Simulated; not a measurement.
# Relaxing TeSe3

Level of theory: DFT PBE, scalar-relativistic, plane waves, PAW. Cutoff 420 eV, Γ-centred k mesh, Gaussian smearing, no spin polarisation in the final step.

The start puts TeSe3 on the TiAl3 (D0_22) structure type (I4/mmm, No. 139), with Te in place of Ti, Se in place of Al, at a guessed volume.

```xyz
4
Lattice="-2.3212 2.3212 5.1849 2.3212 -2.3212 5.1849 2.3212 2.3212 -5.1849" Properties=species:S:1:pos:R:3 pbc="T T T"
Te    0.0000    0.0000    0.0000
Se    0.0000    0.0000    5.1849
Se    2.3212    0.0000    2.5925
Se    0.0000    2.3212    2.5925
```

Cell and atoms relax at zero pressure; the relaxation can't lower the symmetry of the start. After a coarse first stage the cell is made exact in the group found at 0.06 Å.

Energies over the elements count from the elements' standard structures at the same level, with no empirical corrections.

Q: Describe the relaxed structure.

A: It keeps I4/mmm (No. 139), but not the shape of the type it started on. Conventional cell: a = 3.881 Å, c = 17.137 Å. Te has 4 Se at 2.74 Å; Se on Wyckoff site b (1 atom of the primitive cell) is coordinated by 4 Te at 2.74 Å; around Se on Wyckoff site d (2 atoms of the primitive cell) lie 4 Se at 2.74 Å.

Space group I4/mmm (No. 139). a = 3.881 Å, b = 3.881 Å, c = 17.137 Å, α = 90.00°, β = 90.00°, γ = 90.00°
| atom | site | symmetry | x | y | z |
| --- | --- | --- | --- | --- | --- |
| Te | 2a | 4/mmm | 0.0000 | 0.0000 | 0.0000 |
| Se | 2b | 4/mmm | 0.5000 | 0.5000 | 0.0000 |
| Se | 4d | -4m2 | 0.5000 | 0.0000 | 0.2500 |

Q: What are its volume, energy, density and gap?

A: The volume per atom is 32.3 Å³ and the density is 4.7 g/cm³. The energy over the elements is 0.23 eV/atom and the gap on the 16×16×16 mesh is 0 eV (a metal).

The final run used a 16×16×16 mesh on its 4-atom cell and 0.10 eV smearing. For metals, differences of a few meV/atom aren't resolved. No dispersion correction is applied, so the spacing between layers, chains or molecules is poorly fixed, and with it the volume and density. Spin–orbit coupling is left out. A structure relaxed within its symmetry needn't be a true minimum.

Cost: 3 runs of about 15 core-minutes in all, on Intel Xeon Platinum 8259CL (Skylake/Cascade Lake) (shared hosts).